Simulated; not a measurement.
MoBr3: a first pass over candidate cells

These are results of DFT PBE, scalar-relativistic, plane waves, PAW, not measurements. Each cell gets a short relaxation within its symmetry: 420 eV, a coarse mesh through Γ, smearing of 0.15 eV, at most 16 steps to 0.08 eV/Å and 0.8 GPa. Magnetic atoms start with parallel moments. Energies are free energies per atom, good to about 0.1 eV/atom between metallic cells, end volumes are rough, and groups of ends are read at 0.1 Å.

The candidates are structure types from databases with the species swapped, cells proposed by chemical analogy and random cells on Wyckoff sites, with guessed sizes.

```
 #                       made from                 sites  V start (Å³/atom)
 1             random sites (Fmmm)      Mo 4b; Br 8f, 4a               29.8
 2              BBr3 cell (P6_3/m)          Mo 2c; Br 6h               33.5
 3            random sites (Fm-3m)      Mo 4b; Br 8c, 4a               33.3
 4                 ScF3 cell (R32)          Mo 3a; Br 9e               37.4
 5             random sites (R-3m)          Mo 3b; Br 9e               29.9
 6  proposed by analogy (P6_3/mcm)          Mo 2b; Br 6g               28.6
 7             random sites (Amm2)      Mo 2a; Br 4d, 2b               33.4
 8           random sites (P4/mmm)      Mo 1d; Br 2f, 1a               32.2
 9              ErPb3 cell (Pm-3m)          Mo 1a; Br 3c               28.4
10            random sites (P-6m2)  Mo 1e; Br 1a, 1f, 1d               30.1
11           random sites (P6/mmm)      Mo 2e; Br 3f, 3g               30.0
12            random sites (Pm-3m)          Mo 1a; Br 3d               31.6
13           random sites (I4/mmm)      Mo 2b; Br 4e, 2a               29.9
14             CaMg3 cell (I4/mmm)      Mo 2a; Br 2b, 4d               40.3
15            HfI3 cell (P6_3/mcm)          Mo 2b; Br 6g               31.6
16       proposed by analogy (R-3)         Mo 6c; Br 18f               28.8
17               Nb3In cell (Cmmm)      Mo 2a; Br 4l, 2d               31.2
18             random sites (Cmmm)      Mo 2d; Br 2b, 4j               35.2
19               K3Na cell (Fm-3m)      Mo 4a; Br 8c, 4b               40.3
```

Task: Rank the ends, and say which starts fall together.

Result: The lowest end has space group P6_3/mcm (No. 193) and 34.4 Å³/atom; candidates 6 and 15 both fall into it. The lowest start before relaxing, candidate 6, is one of them. 1 other end lies within 0.1 eV/atom of it, so the top isn't resolved yet.

```
 #  E start (eV/atom)  E end (eV/atom)  end group  V end (Å³/atom)       finished  same end as
 6               0.03             0.00   P6_3/mcm             34.4            yes            -
15               0.04             0.00   P6_3/mcm             34.3            yes            6
16               0.13             0.04        R-3             31.7            yes            -
 4               0.40             0.40      Pm-3m             35.7            yes            -
12               0.46             0.40      Pm-3m             35.7            yes            4
 5               1.27             0.40       R-3m             35.6            yes            4
 7               2.40             0.43       Amm2             33.9  stopped early            -
 2               2.42             0.46     P6_3/m             42.9            yes            -
13               2.11             0.50     I4/mmm             27.0  stopped early            -
18               1.69             0.58       Cmmm             27.3  stopped early            -
17               1.80             0.76       Cmmm             28.0            yes            -
10               1.04             1.04      P-6m2             30.1            yes            -
11               1.70             1.21     P6/mmm             28.5            yes            -
 3               1.50             1.21      Fm-3m             23.2            yes            -
14               1.76             1.21      Fm-3m             23.3            yes            3
19               1.76             1.21      Fm-3m             23.3            yes            3
 1               1.42             1.23     I4/mmm             26.6            yes            -
 9               1.47             1.43      Pm-3m             24.7            yes            -
 8               2.62             1.49     P4/mmm             28.2            yes            -
```

Energies count from the lowest end; groups are read at 0.1 Å. Cells stopped early, at the step cap or the time limit, are upper bounds. Ends are matched loosely, so a merged end can be a slightly distorted copy, and ends listed apart can be strained forms of one structure.

No dispersion correction is applied, so the spacing and binding between layers, chains or molecules are poorly described (P6_3/mcm, R-3, P6_3/m), and this can change margins and order among such cells. Other magnetic orders may lie lower. Some candidate types were left out of the draw beforehand, so a known form may be missing.

Time and hardware: 19 of the runs behind this (inputs of 4 to 8 atoms; 3 unconverged or failed) lasted 2.5 to 56 s of wall time each (median 10 s), on one thread of AMD EPYC 9R45 (Zen 5). Launch command: `dft run input.yaml --threads 1 --pin off --max-ram 2560MiB --backend cpu --events-out ev --progress --plain --runs-dir out`. The hosts were shared, so the times are rough. The program was a development build.
